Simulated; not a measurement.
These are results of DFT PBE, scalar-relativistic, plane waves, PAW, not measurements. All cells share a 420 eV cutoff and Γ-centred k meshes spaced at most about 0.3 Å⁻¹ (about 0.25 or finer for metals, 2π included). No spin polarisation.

Each guess is relaxed in cell and atoms at zero pressure, on a coarse mesh first where it starts far from rest and then on a converged one. The steps can't lower the symmetry of the start, but it can rise. Energies are static (0 K, no zero-point motion).

Two unrelaxed guesses for BiSbS₄:

A.

Space group P6/mmm (No. 191). a = 5.300 Å, b = 5.300 Å, c = 7.596 Å, α = 90.00°, β = 90.00°, γ = 120.00°
```json
{"atom": "Sb", "site": "1b", "symmetry": "6/mmm", "x": "0.0000", "y": "0.0000", "z": "0.5000"}
{"atom": "Bi", "site": "1a", "symmetry": "6/mmm", "x": "0.0000", "y": "0.0000", "z": "0.0000"}
{"atom": "S", "site": "4h", "symmetry": "3m.", "x": "0.3333", "y": "0.6667", "z": "0.3508"}
```

B.

Space group P-6m2 (No. 187). a = 6.219 Å, b = 6.219 Å, c = 4.549 Å, α = 90.00°, β = 90.00°, γ = 120.00°
| atom | site | symmetry | x | y | z |
| --- | --- | --- | --- | --- | --- |
| Sb | 1e | -6m2 | 0.6667 | 0.3333 | 0.0000 |
| Bi | 1c | -6m2 | 0.3333 | 0.6667 | 0.0000 |
| S | 1a | -6m2 | 0.0000 | 0.0000 | 0.0000 |
| S | 3k | mm2 | 0.3335 | 0.1667 | 0.5000 |

Question: Do they relax into the same structure? If not, which is lower?

Answer: No. B ends lower, by 86 meV/atom. A: P6/mmm at 30.8 Å³/atom → P6/mmm at 27.3 Å³/atom; B: P-6m2 at 25.4 Å³/atom → P-6m2 at 23.3 Å³/atom. The shortest distance is 1.97 Å (S–S) in the end of A and 2.57 Å (S–S) in the end of B. The end of A holds S–S pairs (shortest 1.97 Å); in the end of B the shortest S–S distance is 2.57 Å, near bonding range too. End of A. Conventional cell: a = 5.737 Å, c = 5.749 Å. Sb is surrounded by 2 Bi at 2.87 Å and 12 S at 3.45–3.46 Å; Bi is surrounded by 2 Sb at 2.87 Å; S has 1 S at 1.97 Å, 3 S at 3.31 Å and 3 Sb at 3.45–3.46 Å. End of B. Conventional cell: a = 6.878 Å, c = 3.412 Å. Around Sb lie 6 S at 2.66 Å; Bi is surrounded by 2 Bi at 3.41 Å, 15 S at 3.84–3.97 Å and 3 Sb at 3.97 Å; S on a site of symmetry -6m2 has 6 S at 2.57 Å; 1 more site not described.

Ends held by symmetry can be saddle points. Neither end is the lowest form computed: that has Sb and Bi ordered on cadmium iodide sites, space group P2/m (No. 10) and lies 0.61 eV/atom below the better end. Even the lowest of the cells shown lies +0.49 eV/atom against the elements. No dispersion correction is applied, so the spacing and binding between layers, chains or molecules are poorly described (P6/mmm), and this can change margins and order among such cells. These runs have no spin–orbit coupling, which can matter for Bi and Sb. Some structure types and database cells were kept out of the candidates from the start, so a known form may be missing.
